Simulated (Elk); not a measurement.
## Core levels through a slab: Y (10-10), 6 layers

The slab, cut from the hcp crystal, was relaxed on PAW files and then solved with all electrons (bulk row: 9×6×5 mesh):

```xyz
6
Lattice="3.6580 0.0000 0.0000 0.0000 5.6734 0.0000 0.0000 0.0000 20.3919" Properties=species:S:1:pos:R:3 pbc="T T T"
Y     2.7435    4.2550    6.5991
Y     0.9145    1.4183    7.6830
Y     0.9145    4.2550    9.6231
Y     2.7435    1.4183   10.7688
Y     2.7435    4.2550   12.7089
Y     0.9145    1.4183   13.7928
```

Level of theory: DFT with PBE, scalar-relativistic, in Elk 11.2.3 (with local patches); a Γ-centred 9×6×1 k mesh, Fermi–Dirac smearing of 0.05 eV, R·Kmax = 7, lmax = 8, sphere radii Y 2.60 bohr, no spin polarisation. all-electron APW+lo with Dirac cores.

The cell is 1×1, so reconstructions are forbidden. Elk's basis wasn't converged run by run.

Kohn–Sham Y 3d5/2 levels count as depth below the Fermi level.

```json
{"atom": "Y1", "height (Å)": "0.00", "level (eV)": "145.50", "sphere charge (e)": "?"}
{"atom": "Y2", "height (Å)": "1.08", "level (eV)": "144.99", "sphere charge (e)": "36.763"}
{"atom": "Y3", "height (Å)": "3.02", "level (eV)": "144.65", "sphere charge (e)": "36.780"}
{"atom": "bulk", "height (Å)": "–", "level (eV)": "144.83", "sphere charge (e)": "36.763"}
```

(1) Give the missing entry: row "Y1", column "sphere charge (e)".

(2) With a whole 3d5/2 hole on the outer or on the middle atom of every cell, what is the shift of the outer atom?

## Answers

(1) 36.742.

(2) +0.62 eV (total-energy difference; 155.04 against 154.42 eV), where the ground-state levels alone give +0.85 eV. The difference, -0.23 eV, is the final state's part, for a whole layer of holes. The hole is shared by both spins, which puts the absolute values above those of a spin-polarised hole, and the one-sided hole has no dipole correction.

Cost: 4 timed runs behind this (inputs of 4 to 6 atoms) took 47 s to 8.4 min of wall time each, on 2 threads of AMD EPYC 7R43 (Zen 3). Launch command: `OMP_NUM_THREADS=2 elk`. The hosts were shared with other jobs, which can slow a run.
